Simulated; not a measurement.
## P started on a Ga site in zincblende GaP, 64 atoms, charge 0

All numbers come from an electronic-structure code (PAW, plane waves, no spin–orbit coupling) at the single k point (¼, ¼, ¼) without its symmetry partners. The atoms were relaxed with PBEsol in a fixed cell; other functionals are single points on those atoms unless said otherwise. The valence top and gap of the host come from its small cell on a dense mesh, with the band extrema sought between the mesh points, lined up by the mean potential, PBEsol gap 1.45 eV, HSE06 gap 2.24 eV.

Cell: a = 10.877 Å, b = 10.877 Å, c = 10.877 Å, α = 90.00°, β = 90.00°, γ = 90.00°.

Nearest atoms after relaxation, from the placed atom (for vacancies from the middle of the vacant sites): P at 2.32 Å, P at 2.38 Å, P at 2.39 Å, P at 2.39 Å.

Chemical potentials μ are those of reference phases of the elements at zero temperature by the same functional (the usual solids, diamond for C, grey Sn, and the molecules H2, N2, O2, F2, Cl2, Br2 and S8).

| functional | E(defect) − E(host) − Σ nμ + q·E_VBM (eV) | monopole (eV) | alignment (eV) | formation energy at E_F = VBM (eV) | moment (μB) | wall time, shared host |
| --- | --- | --- | --- | --- | --- | --- |
| PBEsol | 2.49 | 0.00 | 0.00 | 2.49 | 0 (no spin) | 3.9 s on NVIDIA GB200 (relaxation) |
| HSE06 | 3.13 | 0.00 | 0.00 | 3.13 | 0 (no spin) | 21 s on NVIDIA GB200 |

HSE06 one-electron levels near the gap (the ten most localised at most), from the host's valence top:

| level (eV) | spin | filling | atoms sharing it | element of the atom with most weight |
| --- | --- | --- | --- | --- |
| 1.03 | both | 2.00 | 10.5 | P |
| 2.43 | both | 0.00 | 36.3 | spread |
| 2.43 | both | 0.00 | 37.2 | spread |
| 2.52 | both | 0.00 | 33.0 | spread |

All elements are taken at their own reference at once; growth conditions shift these energies, within the limits that competing phases set.

One k point and a cell of this size can leave errors of several tenths of an eV in such numbers.
